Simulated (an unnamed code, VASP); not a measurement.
Cr: VASP beside the unnamed code

Contents of INCAR:

```
SYSTEM = Cr
PREC     = Accurate       ! precision mode
ENCUT    = 600            ! plane-wave cutoff, eV
EDIFF    = 1E-6           ! SCF threshold, eV
ISMEAR   = -1             ! smearing method
SIGMA    = 0.08           ! smearing width, eV
LREAL    = .False.        ! projectors in reciprocal space
LASPH    = .True.         ! aspherical terms in the spheres
NELM     = 60             ! most SCF steps
ALGO     = Normal         ! electronic algorithm
ISIF     = 3              ! what is computed and relaxed
LWAVE    = .False.        ! write WAVECAR
LCHARG   = .False.        ! write CHGCAR
GGA      = PE             ! functional
IBRION   = 2              ! ionic algorithm
NSW      = 60             ! ionic steps
EDIFFG   = -0.005         ! ionic threshold
```

KPOINTS

```
regular mesh
0
Gamma
  21 21 21
  0 0 0
```

File POSCAR:

```
Cr
1.0
   -1.4326509582      1.4326509582      1.4326509582
    1.4326509582     -1.4326509582      1.4326509582
    1.4326509582      1.4326509582     -1.4326509582
Cr
1
Direct
    0.0000000000      0.0000000000      0.0000000000
```

Input for the unnamed code:

```yaml
crystal:
  lattice:
    - [-1.4326509582, 1.4326509582, 1.4326509582]
    - [1.4326509582, -1.4326509582, 1.4326509582]
    - [1.4326509582, 1.4326509582, -1.4326509582]
  atoms:
    - { symbol: Cr, position: [0.0, 0.0, 0.0] }
kpoints:
  mp_grid: { grid: [21, 21, 21] }
scf:
  occupations: { method: fermi_dirac, width: 0.08 }
hamiltonian:
  xc: pbe
  pseudopotentials: { kind: paw }
output:
  forces: true
  stress: true
  write_density: true
  write_potential: true
  elf: true
  volumetric_format: npy
relax:
  f_tol: 0.005
  max_steps: 40
  cell: {}
```

Alike in both runs: task relaxation of cell and atoms; functional PBE; k mesh 21 × 21 × 21; occupations fermi-dirac, width 0.08 eV; no spin polarisation.

```csv
,VASP,unnamed code
version,VASP 6.6.1,unnamed code
potentials or method,"VASP PAW PBE potentials, release 64 (Cr_pv)","PAW with the unnamed code's default frozen-core files, scalar-relativistic"
plane-wave cutoff (eV),600,420
valence electrons in the cell,12,14
```

```tsv
	VASP	unnamed code	unnamed code less VASP
relaxed volume (Å³/atom)	11.53	11.56	+0.022
relaxed cell length with the largest relative difference (Å)	2.465	2.467	+0.0016
energy change over the relaxation (meV/atom)	-4	-3	+0.7
```

The two sets of potentials don't hold the same shells in valence.

Caveats: the run has no spin polarisation. Spin polarisation is off, so any magnetic state and its effect on volume and gap are missing.

How long it took:

|  | VASP | unnamed code |
| --- | --- | --- |
| wall time | not given | 8 s |
| run on | 1 core | 1 thread |
| processor | AMD EPYC 9R45 (Zen 5) | Arm Neoverse V2 |
| launch command | `mpirun -np 1 vasp_std > vasp.out` | `dft run input.yaml --threads 1 --pin off --max-ram 2048MiB --backend cpu --events-out ev --progress --plain --runs-dir out` |

Each time is that of a single run on a host shared with other jobs, which can slow it. The unnamed code's time covers its whole relaxation, of 4 steps. The unnamed code was a development build.
